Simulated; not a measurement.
# Structure optimisation: nickel, hcp

The calculation used DFT, PBE, plane waves (420 eV) with PAW, scalar-relativistic.

k-point mesh 14×14×8, Fermi-Dirac smearing 0.1 eV, no spin polarisation. Cell and atoms relax.

Starting structure:

```yaml
crystal:
  lattice:
    - [2.491755966, 0.0, 0.0]
    - [-1.245877983, 2.1579239666, 0.0]
    - [0.0, 0.0, 4.0690374925]
  atoms:
    - { symbol: Ni, position: [0.3333333333, 0.6666666667, 0.25] }
    - { symbol: Ni, position: [0.6666666667, 0.3333333333, 0.75] }
hamiltonian:
  xc: pbe
  pseudopotentials:
    kind: paw
    paw:
      Ni: "pseudopotentials/Ni.paw"
basis:
  ecutwfc: 420
  fft_grid_basis: typed
kpoints:
  mp_grid: { grid: [14, 14, 8], shift: [0, 0, 0] }
magnetization:
  spin_polarized: false
scf:
  occupations: { method: fermi_dirac, width: 0.1 }
relax:
  max_steps: 60
  f_tol: 0.01
  cell: {}
```

Q: The pressure at the start is -0.8 GPa. By how much does the volume change?

A: From 10.94 to 10.89 Å³ per atom, -0.4 %. The final cell has a = 2.482 Å, c = 4.083 Å (c/a = 1.645).

Q: How much energy does the relaxation gain?

A: 0.3 meV per atom.

Spin polarisation is off here; a magnetic state may lie lower.

The PBE relaxation behind this (2 atoms in its input) needed 17 s of wall time on one thread of Intel Xeon Platinum 8259CL (Skylake/Cascade Lake). The command was `dft run input.yaml --threads 1 --pin off --max-ram 3584MiB --backend cpu --events-out ev --progress --plain --runs-dir out`. The host was shared, so the time is rough. The program was a development build.
